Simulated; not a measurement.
## Al started on a K site and Al started on a K site, 5.64 Å apart on the ideal sites in cubic perovskite KTaO3, 40 atoms, charge 0

All numbers come from an electronic-structure code (PAW, plane waves, no spin–orbit coupling) at the single k point (¼, ¼, ¼) without its symmetry partners. The atoms were relaxed with PBEsol in a fixed cell; other functionals are single points on those atoms unless said otherwise. The valence top and gap of the host come from its small cell on a dense mesh, with the band extrema sought between the mesh points, lined up by the mean potential, PBEsol gap 2.13 eV, HSE06 gap 3.59 eV.

Relaxed structure:

```yaml
crystal:
  lattice:
    - [7.97088, 0.00000, 0.00000]
    - [0.00000, 7.97088, 0.00000]
    - [0.00000, 0.00000, 7.97088]
  atoms:
    - { symbol: K, position: [0.00029, 0.99887, 0.99725] }
    - { symbol: K, position: [0.99604, 0.50356, 0.99966] }
    - { symbol: K, position: [0.00091, 0.49868, 0.49965] }
    - { symbol: K, position: [0.49839, 0.00120, 0.99969] }
    - { symbol: K, position: [0.50207, 0.99751, 0.49963] }
    - { symbol: K, position: [0.50077, 0.49932, 0.00213] }
    - { symbol: Al, position: [0.05433, 0.94264, 0.43136] }
    - { symbol: Al, position: [0.55692, 0.44522, 0.56810] }
    - { symbol: Ta, position: [0.25365, 0.25551, 0.25191] }
    - { symbol: Ta, position: [0.24422, 0.24597, 0.74778] }
    - { symbol: Ta, position: [0.25963, 0.74154, 0.24258] }
    - { symbol: Ta, position: [0.24941, 0.74838, 0.74930] }
    - { symbol: Ta, position: [0.75131, 0.25013, 0.24999] }
    - { symbol: Ta, position: [0.75819, 0.24005, 0.75677] }
    - { symbol: Ta, position: [0.74754, 0.75088, 0.25150] }
    - { symbol: Ta, position: [0.74865, 0.75196, 0.74767] }
    - { symbol: O, position: [0.24762, 0.25175, 0.99958] }
    - { symbol: O, position: [0.24608, 0.25383, 0.49972] }
    - { symbol: O, position: [0.24800, 0.75523, 0.99959] }
    - { symbol: O, position: [0.22717, 0.77641, 0.49642] }
    - { symbol: O, position: [0.74444, 0.25150, 0.99980] }
    - { symbol: O, position: [0.72278, 0.27248, 0.50285] }
    - { symbol: O, position: [0.74943, 0.75022, 0.99965] }
    - { symbol: O, position: [0.74704, 0.75239, 0.49960] }
    - { symbol: O, position: [0.99470, 0.25451, 0.25180] }
    - { symbol: O, position: [0.99771, 0.25209, 0.75306] }
    - { symbol: O, position: [0.00538, 0.76475, 0.25943] }
    - { symbol: O, position: [0.99190, 0.74725, 0.75198] }
    - { symbol: O, position: [0.49516, 0.24502, 0.24249] }
    - { symbol: O, position: [0.49855, 0.26988, 0.73219] }
    - { symbol: O, position: [0.50198, 0.75827, 0.24392] }
    - { symbol: O, position: [0.49163, 0.75156, 0.75037] }
    - { symbol: O, position: [0.22982, 0.00096, 0.26726] }
    - { symbol: O, position: [0.25455, 0.00451, 0.75657] }
    - { symbol: O, position: [0.24755, 0.50192, 0.24594] }
    - { symbol: O, position: [0.24513, 0.50474, 0.74759] }
    - { symbol: O, position: [0.74799, 0.00802, 0.24919] }
    - { symbol: O, position: [0.74127, 0.99760, 0.75535] }
    - { symbol: O, position: [0.75226, 0.50762, 0.24737] }
    - { symbol: O, position: [0.73482, 0.49418, 0.73992] }
```

Chemical potentials μ are those of reference phases of the elements at zero temperature by the same functional (the usual solids, diamond for C, grey Sn, and the molecules H2, N2, O2, F2, Cl2, Br2 and S8).

| functional | E(defect) − E(host) − Σ nμ + q·E_VBM (eV) | monopole (eV) | alignment (eV) | formation energy at E_F = VBM (eV) | moment (μB) | wall time, shared host |
| --- | --- | --- | --- | --- | --- | --- |
| PBEsol | 6.74 | 0.00 | 0.00 | 6.74 | 0 (no spin) | 42 s on NVIDIA H100 (relaxation) |
| HSE06 | 7.22 | 0.00 | 0.00 | 7.22 | 0 (no spin) | 19 s on NVIDIA H100 |

HSE06 one-electron levels near the gap (the ten most localised at most), from the host's valence top:

```
level (eV)  spin  filling  atoms sharing it  element of the atom with most weight
      3.31  both     2.00               7.9                                    Al
      3.77  both     2.00               9.7                                    Al
```

The runs had no spin polarisation though PBEsol leaves holes or close levels at the Fermi level; a state of higher spin may be lower.

All elements are taken at their own reference at once; growth conditions shift these energies, within the limits that competing phases set.

The ideal cubic host may itself distort, and that gain is in these energies.

One k point and a cell of this size can leave errors of several tenths of an eV in such numbers.
